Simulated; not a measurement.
Two free-standing sheets computed with an electronic-structure code: WSe2 (2H monolayer, relaxed with r2SCAN, a = 3.314 Å); P (buckled honeycomb monolayer, relaxed with r2SCAN, a = 3.273 Å). Levels count from the vacuum; they are Kohn-Sham or hybrid levels of free sheets, without interface dipoles, strain from stacking or quasiparticle shifts. No spin polarisation and no zero-point or thermal terms; whether a cell exists isn't addressed.

```json
{"level": "PBE", "WSe2 valence top (eV)": "-5.12", "WSe2 conduction bottom (eV)": "-3.59", "P valence top (eV)": "-6.16", "P conduction bottom (eV)": "-4.30"}
{"level": "r2SCAN", "WSe2 valence top (eV)": "-5.33", "WSe2 conduction bottom (eV)": "-3.68", "P valence top (eV)": "-6.39", "P conduction bottom (eV)": "-4.25"}
{"level": "HSE06", "WSe2 valence top (eV)": "-5.50", "WSe2 conduction bottom (eV)": "-3.51", "P valence top (eV)": "-6.71", "P conduction bottom (eV)": "-4.04"}
{"level": "PBE0", "WSe2 valence top (eV)": "-5.83", "WSe2 conduction bottom (eV)": "-3.19", "P valence top (eV)": "-7.08", "P conduction bottom (eV)": "-3.70"}
```

Question: Work out the band offsets of the pair with HSE06.

Answer: Valence offset: -5.50 − (-6.71) = 1.21 eV, with WSe2 on top. Conduction offset: |-3.51 − (-4.04)| = 0.53 eV, with P lower.

Question: Which type of alignment is that, and where do carriers collect?

Answer: Type II: holes collect in WSe2 and electrons in P, across an interlayer gap of -4.04 − (-5.50) = 1.46 eV. All levels in the table give this type.

Question: What is the lattice mismatch?

Answer: (3.273 − 3.314)/3.314 = -1.2 %, small enough for a commensurate stack with little strain.

Question: Do the edges of WSe2 straddle the water redox levels at pH 0, −4.44 and −5.67 eV?

Answer: The conduction bottom, -3.51 eV, lies 0.93 eV above H⁺/H₂, and the valence top, -5.50 eV, 0.17 eV above O₂/H₂O: no.

No spin-orbit coupling is included; it can move band edges with weight on the heavy atoms by tenths of an eV.

Where an edge lies off the special points, it is a point of the mesh or the k point where a search put PBE's edge or least direct gap, reused for the other functionals, whose own edges may lie a little apart; PBE's own value is read along its path and can be a few hundredths of an eV high.

The meshes of the hybrids are coarse, so their gaps aren't converged to the digits shown.

Wall-clock times with 2 to 3 atoms in the input: PBE band structure (2 runs), 1.8 to 10 s each on 2 threads; r2SCAN single point (2 runs), 4.2 to 15 s each on 2 threads; r2SCAN relaxation (2 runs), 9.3 to 33 s each on one NVIDIA H100 GPU, with 2 threads; PBE relaxation (2 runs), 4 to 44 s each on one NVIDIA H100 GPU, with 2 threads; HSE06 single point (2 runs), 9.6 to 42 s each on one NVIDIA H100 GPU, with 2 threads; PBE0 single point (2 runs), 10 to 47 s each on one NVIDIA H100 GPU, with 2 threads. They ran on 2 threads of AMD EPYC 7R13 (Zen 3), plus one NVIDIA H100 GPU for 8 of the runs. Each time covers all that its run computed. The hosts were shared, and the program was a development build.
